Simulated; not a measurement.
## Equation of state of beryllium, simple cubic

Theory: DFT, LDA (PW92), plane waves (420 eV) with PAW, scalar-relativistic. The PAW files were generated under PBE, with cores re-solved for the functional.

The cell is scaled uniformly from the relaxed one, with fractional coordinates and shape fixed. Energies are extrapolated to zero smearing, pressures are those at the given smearing. Magnetic state: spin not included.

```
V (Å³/atom)  E − E₀ (meV/atom)  P (GPa)
      8.623               44.1    12.95
      9.015               18.8     7.95
      9.407                4.7     3.76
      9.799                0.0     0.23
     10.191                3.3    -2.75
     10.583               13.2    -5.25
     10.975               28.7    -7.37
```

Question: Fit a third-order Birch-Murnaghan equation.

Answer: V₀ = 9.82 Å³/atom, B₀ = 80 GPa, B₀′ = 3.3.

Timing: 7 timed runs behind this took 0.25 to 0.38 s of wall time each (median 0.26 s), on 2 threads of AMD EPYC 9R45 (Zen 5). The hosts were shared, so the times are rough. The program was a development build.
